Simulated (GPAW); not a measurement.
# CrN (F-43m) in GPAW: single point with LDA

Aim: the single point of CrN with LDA.

All numbers are computed with GPAW 26.7.0; they aren't measurements. Logs are shortened: lines on timing, memory, paths and dates and some standing lists are left out, and cuts for length are marked. The log counts tension as positive stress, the text compression.

### 1 The structure

Symmetry: F-43m, No. 216, cubic system. The conventional cell has a = 4.753 Å, b = 4.753 Å, c = 4.753 Å, α = 90.00°, β = 90.00°, γ = 90.00°. Cr (site symmetry -43m) is surrounded by 4 N at 2.06 Å. N (site symmetry -43m) is surrounded by 4 Cr at 2.06 Å.

The cell comes from a database or a generator and needn't be the stable form of this composition.

### 2 Single point, LDA, collinear spin, ferromagnetic start

run.py reads:

```python
from ase import Atoms
from ase.dft.bandgap import bandgap
from ase.io import write
from ase.units import GPa
from gpaw import GPAW, PW

atoms = Atoms(['Cr', 'N'],
              cell=[[0.0, 2.37642005, 2.37642005],
                    [2.37642005, 0.0, 2.37642005],
                    [2.37642005, 2.37642005, 0.0]],
              scaled_positions=[[0.0, 0.0, 0.0],
                                [0.25, 0.25, 0.25]],
              pbc=True)
atoms.set_initial_magnetic_moments([4.0, 0.0])

calc = GPAW(mode=PW(550),
            xc='LDA',
            kpts={'size': (8, 8, 8), 'gamma': True},
            occupations={'name': 'fermi-dirac', 'width': 0.05},
            nbands=15,
            maxiter=120,
            txt='gpaw.txt')
atoms.calc = calc
energy = atoms.get_potential_energy()
forces = atoms.get_forces()
stress = atoms.get_stress()
calc.write('gs.gpw')
write('result.traj', atoms)
print(f'Energy: {energy:.6f} eV')
print('Forces (eV/A):')
print(forces.round(4))
print('Stress (GPa):', (stress / GPa).round(3))
print('Moments:', calc.get_magnetic_moments().round(3))
print('Fermi level:', round(calc.get_fermi_level(), 4), 'eV')
print(f'Gap: {bandgap(calc)[0]:.4f} eV, direct: {bandgap(calc, direct=True)[0]:.4f} eV')
```

Potentials or basis: the program's PAW data sets (release 1.2.1) made for this functional, pw.

Command:

```console
$ OMP_NUM_THREADS=1 python run.py
```

gpaw.txt:

```text
__  _  _
 | _ |_)|_||  |
 |__||  | ||/\| - 26.7.0

Input parameters:
  mode=PW(ecut=550.0),
  kpts=MonkhorstPack(size=(8, 8, 8), gamma=True),
  maxiter=120,
  nbands=15,
  occupations=Occupations(name='fermi-dirac', width=0.05),
  xc=XC(name='LDA')

Diagonalizing LCAO Hamiltonian
Converting LCAO to pw mode

           N

       Cr

Atoms  # Å, Bohr magnetons
|   | symbol |        x |        y |        z |    initial magnetic moments |
|---|--------|----------|----------|----------|-----------------------------|
| 0 |     Cr | 0.000000 | 0.000000 | 0.000000 | ( 0.0000,  0.0000,  4.0000) |
| 1 |      N | 1.188210 | 1.188210 | 1.188210 | ( 0.0000,  0.0000,  0.0000) |

Unit cell  # Å
| periodic |        x |        y |        z |  lengths |    angles |
|----------|----------|----------|----------|----------|-----------|
|      yes | 0.000000 | 2.376420 | 2.376420 | 3.360765 | 60.000000 |
|      yes | 2.376420 | 0.000000 | 2.376420 | 3.360765 | 60.000000 |
|      yes | 2.376420 | 2.376420 | 0.000000 | 3.360765 | 60.000000 |

Number of symmetries: 24
Symmetry operations  # r_c * U_cc + t_c -> r_c
|    | kind |            matrix            |
|----|------|------------------------------|
|  0 |  E   |  1, 0, 0,  0, 1, 0,  0, 0, 1 |
|  1 |  σ   |  1, 0, 0,  0, 0, 1,  0, 1, 0 |
|  2 |  σ   |  1, 0,-1,  0, 1,-1,  0, 0,-1 |
|  3 |  C3  |  1, 0,-1,  0, 0,-1,  0, 1,-1 |
|  4 |  C3  |  1,-1, 0,  0,-1, 1,  0,-1, 0 |
|  5 |  σ   |  1,-1, 0,  0,-1, 0,  0,-1, 1 |
|  6 |  σ   |  0, 1, 0,  1, 0, 0,  0, 0, 1 |
|  7 |  C3  |  0, 1, 0,  0, 0, 1,  1, 0, 0 |
|  8 |  C2  |  0, 1,-1,  1, 0,-1,  0, 0,-1 |
|  9 |  S4  |  0, 1,-1,  0, 0,-1,  1, 0,-1 |
| 10 |  C3  |  0, 0, 1,  1, 0, 0,  0, 1, 0 |
| 11 |  σ   |  0, 0, 1,  0, 1, 0,  1, 0, 0 |
| 12 |  S4  |  0, 0,-1,  1, 0,-1,  0, 1,-1 |
| 13 |  C3  |  0, 0,-1,  0, 1,-1,  1, 0,-1 |
| 14 |  S4  |  0,-1, 1,  1,-1, 0,  0,-1, 0 |
| 15 |  C2  |  0,-1, 1,  0,-1, 0,  1,-1, 0 |
| 16 |  C3  |  0,-1, 0,  1,-1, 0,  0,-1, 1 |
| 17 |  S4  |  0,-1, 0,  0,-1, 1,  1,-1, 0 |
| 18 |  S4  | -1, 1, 0, -1, 0, 1, -1, 0, 0 |
| 19 |  C3  | -1, 1, 0, -1, 0, 0, -1, 0, 1 |
| 20 |  C3  | -1, 0, 1, -1, 1, 0, -1, 0, 0 |
| 21 |  S4  | -1, 0, 1, -1, 0, 0, -1, 1, 0 |
| 22 |  σ   | -1, 0, 0, -1, 1, 0, -1, 0, 1 |
| 23 |  C2  | -1, 0, 0, -1, 0, 1, -1, 1, 0 |

BZ-sampling:
  Number of BZ points: 512
  Number of IBZ points: 29

  Monkhorst-Pack size: [8, 8, 8]
  Monkhorst-Pack shift: [0.0625, 0.0625, 0.0625]

K-points  # in reciprocal-cell coordinates
|     |                                coordinates |     weight |
|-----|--------------------------------------------|------------|
|   0 | (  0.00000000,   0.00000000,   0.00000000) | 0.00195312 |
|   1 | (  0.12500000,   0.12500000,   0.00000000) | 0.01171875 |
|   2 | (  0.12500000,   0.12500000,   0.12500000) | 0.01562500 |
|   3 | (  0.25000000,   0.12500000,   0.12500000) | 0.02343750 |
|   4 | (  0.25000000,   0.25000000,   0.00000000) | 0.01171875 |
|   5 | (  0.25000000,   0.25000000,   0.12500000) | 0.04687500 |
|   6 | (  0.25000000,   0.25000000,   0.25000000) | 0.01562500 |
|   7 | (  0.37500000,   0.25000000,  -0.37500000) | 0.04687500 |
|   8 | (  0.37500000,   0.25000000,   0.12500000) | 0.04687500 |
|   9 | (  0.37500000,   0.25000000,   0.25000000) | 0.04687500 |
| ... |                                            |            |
|  28 | (  0.50000000,   0.50000000,   0.50000000) | 0.00781250 |

Plane wave coefficients: 817
Cutoff: 550.0 eV

Spin-components: 2 (collinear spins)
Bands:           15
Projectors:      11
Spin-degeneracy: 1
Datatype:        complex128

Parallelization:
  kpt:    1
  domain: 1
  band:   1

Density:
  Valence electrons: 11.0
  Components: 2
  Grid points: [20 20 20]
  Charge: 0.0  # |e|

Potential:
  Grid points: [20 20 20]

species:
  Cr:
    name:    Chromium
    Z:       24.0
    valence: 6
    core:    18
    charge:  0.0  # [|e|]
    compensation charges:
      type: gauss
      rc: 0.35  # [Å]
      lmax: 2
    cutoffs:
      filter: 2.14  # [Å]
      core: 3.04  # [Å]
    projectors
    | kind |    occ | energy [eV] | rcut [Å] |
    |------|--------|-------------|----------|
    |   4s |  1.000 |      -4.191 |    1.164 |
    |   4p |  0.000 |      -1.079 |    1.217 |
    |   3d |  5.000 |      -3.128 |    1.111 |
    |    s |        |      23.021 |    1.164 |
    |    p |        |      26.132 |    1.217 |
    |    d |        |      24.083 |    1.111 |

    Using partial waves for Cr as LCAO basis

  N:
    name:    Nitrogen
    Z:       7.0
    valence: 5
    core:    2
    charge:  0.0  # [|e|]
    compensation charges:
      type: gauss
      rc: 0.18  # [Å]
      lmax: 2
    cutoffs:
      filter: 1.11  # [Å]
      core: 0.96  # [Å]
    projectors
    | kind |    occ | energy [eV] | rcut [Å] |
    |------|--------|-------------|----------|
    |   2s |  2.000 |     -18.420 |    0.603 |
    |   2p |  3.000 |      -7.237 |    0.529 |
    |    s |        |       8.791 |    0.603 |
    |    p |        |      19.974 |    0.529 |
    |    d |        |       0.000 |    0.577 |

    Using partial waves for N as LCAO basis

Reference energy: -29997.557805  # eV

eigensolver:
  PPCG
  Converge bands: occupied
  niter=2

density mixing:
  MSR1-Mixer
  Pratt-step length: 0.05
  Maximum mixing coefficient: 0.75
  Old densities: 10
  SVD Regularization: 0.005
  Good broyden scale: 1.0
  Trust region scale: 1.0
  Backstep threshold: 4.0
  History deletion threshold: 6.0
  Fourier metric: weight=20.0, sigma=0.015

occupation numbers:
  Fermi-Dirac:
    width: 0.0500  # eV

poisson solver:
  ecut: 4400.0  # eV

xc functional:
  name: None

convergence criteria:
- Maximum [total energy] change in last 3 cyles: 0.0005 eV / valence electron
- Maximum integral of absolute [dens]ity change: 0.0001 electrons / valence electron
- Maximum integral of absolute [eigenst]ate change: 4e-08 eV^2 / valence electron
maximum number of iterations: 120

SCF iterations
|iter     | |      energy | eigst |  dens |  magmom |
|---------|-|-------------|-------|-------|---------|
|iter:   1| |  -20.036945 | +0.05 |       |  +3.9896|
|iter:   2| |  -19.722685 | -1.65 | -0.58 |  +3.9401|
|iter:   3| |  -19.220109 | -1.02 | -0.64 |  +3.6130|
|iter:   4| |  -19.236848 | -2.08 | -0.92 |  +3.2804|
|iter:   5| |  -19.262740 | -2.71 | -1.08 |  +2.9945|
|iter:   6| |  -19.290319 | -2.64 | -1.32 |  +2.5804|
|iter:   7| |  -19.295658 | -3.81 | -1.86 |  +2.4002|
|iter:   8| |  -19.296473 | -4.00 | -2.21 |  +2.3340|
|iter:   9| |  -19.296554c| -5.03 | -2.53 |  +2.3631|
|iter:  10| |  -19.296571c| -6.11 | -3.27 |  +2.3600|
|iter:  11| |  -19.296573c| -6.62 | -3.75 |  +2.3595|
|iter:  12| |  -19.296574c| -7.81c| -4.51c|  +2.3592|

Converged in 12 steps
Energy contributions relative to reference atoms: (reference = -29997.557805)

Energy contributions:
  Kinetic:         -23.623682
  Coulomb:          14.104368
  Zero:              0.049982
  External:          0.000000
  Xc:               -9.822358
  Entropy:          -0.009767
  Spinorbit:         0.000000
  ----------------------------
  Free energy:     -19.301457
  Extrapolated:    -19.296574

dipole moment: (-12.903102, -12.903102, -12.903102)  # |e|*Ang

Total magnetic moment: (0.000000, 0.000000, 2.359226)

Local magnetic moments
|        x |        y |         z |
|----------|----------|-----------|
| 0.000000 | 0.000000 |  2.311652 |  # Cr   0
| 0.000000 | 0.000000 | -0.093722 |  # N    1

Fermi level: 5.842
Eigenvalues  # (at kpt = [0.000, 0.000, 0.000])
| band index |      eig [eV] | occ [0-1] |      eig [eV] | occ [0-1] |
|------------|---------------|-----------|---------------|-----------|
|          0 |        -9.007 |     1.000 |        -9.080 |     1.000 |
|          1 |         1.355 |     1.000 |         1.968 |     1.000 |
|          2 |         1.355 |     1.000 |         1.968 |     1.000 |
|          3 |         1.355 |     1.000 |         1.968 |     1.000 |
|          4 |         4.471 |     1.000 |         6.847 |     0.000 |
|          5 |         4.471 |     1.000 |         6.847 |     0.000 |
|          6 |         7.624 |     0.000 |         7.951 |     0.000 |
|          7 |         8.714 |     0.000 |         9.828 |     0.000 |
|          8 |         8.714 |     0.000 |         9.828 |     0.000 |
|          9 |         8.714 |     0.000 |         9.828 |     0.000 |
|         10 |        11.558 |     0.000 |        12.248 |     0.000 |
|         11 |        13.844 |     0.000 |        15.700 |     0.000 |
|         12 |        13.844 |     0.000 |        15.700 |     0.000 |
|        ... |               |           |               |           |
|         14 |        19.085 |     0.000 |        19.758 |     0.000 |

No gap
No difference between direct/indirect transitions

Forces  # eV/Ang
|       x |        y |        z |
|---------|----------|----------|
| 0.00000 | -0.00000 | -0.00000 |  # Cr   0
| 0.00000 | -0.00000 |  0.00000 |  # N    1

Stress tensor  # eV/Ang^3
|         x |         y |         z |
|-----------|-----------|-----------|
|  0.296647 |  0.000000 | -0.000000 |
|  0.000000 |  0.296647 | -0.000000 |
| -0.000000 | -0.000000 |  0.296647 |

# Writing to gs.gpw (mode='')
```

stdout:

```text
Energy: -19.296574 eV
Forces (eV/A):
[[ 0. -0. -0.]
 [ 0. -0.  0.]]
Stress (GPa): [47.528 47.528 47.528 -0.    -0.     0.   ]
Moments: [ 2.312 -0.094]
Fermi level: 5.8421 eV
Gap: 0.0000 eV, direct: 0.0000 eV
```

It took 19 s on 1 thread of Arm Neoverse V1, shared host; peak memory 0.14 GiB.

These settings aren't checked as converged: the numbers below hold their error.

What came out:

```
Free energy            : -19.3015 eV
Pressure               : -47.5 GPa
Band gap on the k mesh : none (metal or under the smearing width)
Net moment             : 2.36 μB per cell
Site moments           : Cr +2.31; N -0.09 μB
```

Caveat: the cutoff is short for stress and forces, so pressures can be off by a GPa or more; the pressure on the cell as given is tens of GPa; a cell with one magnetic atom can't hold antiferromagnetic order, which such compounds often take.
